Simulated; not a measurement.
**LaTe (WC type): a single-point run**

Aim: a sound single-point run of LaTe (WC type). The structure is shown as the input types it.

Computed with an electronic-structure code (Kohn-Sham DFT, with the functional, basis and potentials that each input names, unless a step's input says otherwise).

1 further run of the same task is left out (set aside as unsound or not needed). Runs told in other sessions of the task aren't counted.

## Step 1: Starting point

Symmetry: P-6m2, No. 187, hexagonal system. Conventional cell: a = 4.340 Å, b = 4.340 Å, c = 4.218 Å, α = 90.00°, β = 90.00°, γ = 120.00°. La (site symmetry -6m2) is surrounded by 6 Te at 3.28 Å. Te (site symmetry -6m2) is surrounded by 6 La at 3.28 Å.

Structure file:

```cif
data_structure
_symmetry_space_group_name_H-M 'P-6m2'
_symmetry_Int_Tables_number 187
_cell_length_a 4.3405
_cell_length_b 4.3405
_cell_length_c 4.2179
_cell_angle_alpha 90.000
_cell_angle_beta 90.000
_cell_angle_gamma 120.000
_cell_volume 68.82
loop_
_atom_site_label
_atom_site_type_symbol
_atom_site_symmetry_multiplicity
_atom_site_Wyckoff_symbol
_atom_site_fract_x
_atom_site_fract_y
_atom_site_fract_z
_atom_site_occupancy
La1 La 1 a 0.00000 0.00000 0.00000 1
Te1 Te 1 f 0.66667 0.33333 0.50000 1
```

## Step 2: Running it

Contents of input.yaml:

```yaml
crystal:
  lattice:
    - [4.340453793005, 0.0, 0.0]
    - [-2.170226896503, 3.758943248695, 0.0]
    - [0.0, 0.0, 4.2179057045]
  atoms:
    - { symbol: La, position: [-3.700743415525e-17, 0.0, 0.0] }
    - { symbol: Te, position: [0.6666666666667, 0.3333333333333, 0.5] }
basis:
  ecutwfc: 420
  ecutrho_ratio: 4
kpoints:
  mp_grid: { grid: [10, 10, 8] }
hamiltonian:
  xc: pbe
  hubbard: { sites: [{ species: La, l: f, u_eff: -5.0 }] }
scf:
  occupations: { method: gaussian, width: 0.05 }
  max_iter: 80
output:
  forces: true
  stress: true
```

Run with:

```
$ dft run input.yaml --threads 2 --pin off --max-ram 2662MiB --backend cpu --events-out ev --progress --plain --runs-dir out
```

**Question.** How will this run end, and is anything wrong with its input?

The run converged and reported no error. Convergence says nothing about whether the input makes sense.

In the input, hamiltonian.hubbard.sites is [{species: La, l: f, u_eff: -5.0}]. The U is negative: it rewards fractional occupations of the shell, where a positive U penalises them, and shifts its filled levels up and its empty ones down.

The test: delete hamiltonian.hubbard.sites.

Of two timed runs behind this (inputs of 2 atoms), the shorter took 11 s of wall time and the longer 32 s, on 2 threads of Arm Neoverse V1. Of these: PBE single point, 32 s. The hosts were shared, so the times are rough. The program was a development build.
